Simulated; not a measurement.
What a trial cell of Ca3P relaxes into

These are results of DFT PBE, scalar-relativistic, plane waves, PAW, not measurements. Cutoff 420 eV, Γ-centred k mesh, Gaussian smearing, no spin polarisation in the final step.

The start puts Ca3P on the Cu3Au (L1_2) structure type (Pm-3m, No. 221), with P in place of Au, Ca in place of Cu, at a guessed volume.

```
CELL_PARAMETERS angstrom
4.63488 0.00000 0.00000
0.00000 4.63488 0.00000
0.00000 0.00000 4.63488
ATOMIC_POSITIONS crystal
Ca 0.00000 0.50000 0.50000
Ca 0.50000 0.00000 0.50000
Ca 0.50000 0.50000 0.00000
P 0.00000 0.00000 0.00000
```

Cell and atoms relax at zero pressure; the relaxation can't lower the symmetry of the start.

The zero of energy is the elements' standard structures at the same level; no fitted shifts are applied.

(1) Describe the relaxed structure.

(2) What are its volume, energy, density and gap?

Answers

(1) It keeps Pm-3m (No. 221). The result has the Cu3Au (L1_2) structure. Conventional cell: a = 4.762 Å. Ca is coordinated by 4 P at 3.37 Å and 8 Ca at 3.37 Å; around P lie 12 Ca at 3.37 Å.

```xyz
4
Lattice="4.7622 0.0000 0.0000 0.0000 4.7622 0.0000 0.0000 0.0000 4.7622" Properties=species:S:1:pos:R:3 pbc="T T T"
Ca    0.0000    2.3811    2.3811
Ca    2.3811    0.0000    2.3811
Ca    2.3811    2.3811    0.0000
P     0.0000    0.0000    0.0000
```

(2) The volume per atom is 27.00 Å³ and the density is 2.32 g/cm³. The energy over the elements is -0.35 eV/atom. The gap on the 10×10×10 mesh is 0 eV (a metal).

The final run used a 10×10×10 mesh on its 4-atom cell and 0.10 eV smearing. The k mesh leaves about 4 meV/atom of noise in metals. Symmetry constrained the relaxation, so the result can be a saddle point.

Cost: 3 runs of about 0.79 core-minutes in all, on Arm Neoverse V2 (shared hosts).